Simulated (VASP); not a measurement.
Crystal: TaAlO3.

```
Ta Al O
1.0
     4.82287   -0.00749   -0.04558
     2.38153    4.35577    0.02646
     2.12285    1.30962    4.98843
Ta Al O
2 2 6
Cartesian
  4.5121 4.6826 2.2693
  4.7899 1.3779 2.6734
  2.4876 2.9842 0.0726
  7.1108 2.8746 4.7292
  6.4340 4.5252 0.8253
  1.5070 1.4088 1.0524
  4.0712 2.9423 1.0873
  5.5151 5.3239 4.0238
  8.1366 4.0475 3.8798
  5.2978 3.1005 3.8768
```

The cell was built by a generator and needn't be a form met in nature.

| Property | Result |
| --- | --- |
| Program | VASP 6.6.1 |
| Task | relaxation of cell and atoms |
| Functional | PBE |
| Potentials or basis | VASP PAW PBE potentials, release 64 (Ta_pv, Al, O) |
| Cutoff | 520 eV |
| k mesh | 6 × 5 × 5 |
| Occupations | gaussian, width 0.15 eV |
| Spin | no spin polarisation |

At the start: pressure 14.8 GPa; volume 10.50 Å³/atom.

Task: How do energy, volume and symmetry change on relaxing?

Result: Over 22 steps the energy falls by 437.3 meV/atom and the volume is 10.37 Å³/atom (-1.2 %); space group P-1 (No. 2, to 0.05 Å).

The path:
```tsv
step	energy change (eV)	largest force (eV/Å)	pressure (GPa)	volume (Å³)
1	0.0000	11.4166	14.77	104.99
2	-0.5172	4.0365	-14.90	119.93
3	-1.3990	3.9672	-14.29	116.96
4	-2.0274	3.6374	-13.30	114.67
5	-2.7351	2.7724	-7.50	109.81
6	-3.9337	1.6909	-0.42	104.27
7	-3.9498	1.7523	0.97	103.59
8	-4.2424	1.2631	2.65	102.71
9	-4.2521	1.0553	2.15	102.84
10	-4.3342	0.3611	-1.93	104.47
11	-4.3353	0.3691	-1.65	104.31
12	-4.3600	0.2074	0.71	103.36
13	-4.3601	0.2160	0.87	103.31
14	-4.3682	0.1292	-0.15	103.75
15	-4.3684	0.1197	-0.22	103.81
16	-4.3711	0.0705	-0.01	103.74
17	-4.3712	0.0668	0.06	103.72
18	-4.3724	0.0493	-0.03	103.74
19	-4.3725	0.0829	-0.06	103.75
20	-4.3730	0.0366	0.05	103.71
21	-4.3730	0.0409	0.04	103.71
22	-4.3732	0.0184	-0.01	103.74
```

Final structure:
```
Ta Al O
1.0
     4.79940   -0.00062    0.00123
     2.37541    4.35504    0.00214
     2.16171    1.25734    4.96378
Ta Al O
2 2 6
Direct
  0.33733 0.89084 0.46055
  0.68822 0.14235 0.52405
  0.16215 0.67408 0.03486
  0.86316 0.35910 0.94993
  0.78246 0.97454 0.19333
  0.07310 0.30818 0.21386
  0.45416 0.57424 0.22902
  0.24299 0.05884 0.79124
  0.95218 0.72503 0.77088
  0.57100 0.45890 0.75572
```

The PBE cell relaxation behind this (10 atoms in its input) needed 20 min on 4 MPI ranks of Intel Xeon Platinum 8375C (Ice Lake). Launch command: `mpirun -np 4 vasp_std > vasp.out`. The host was shared with other jobs, which can slow a run.
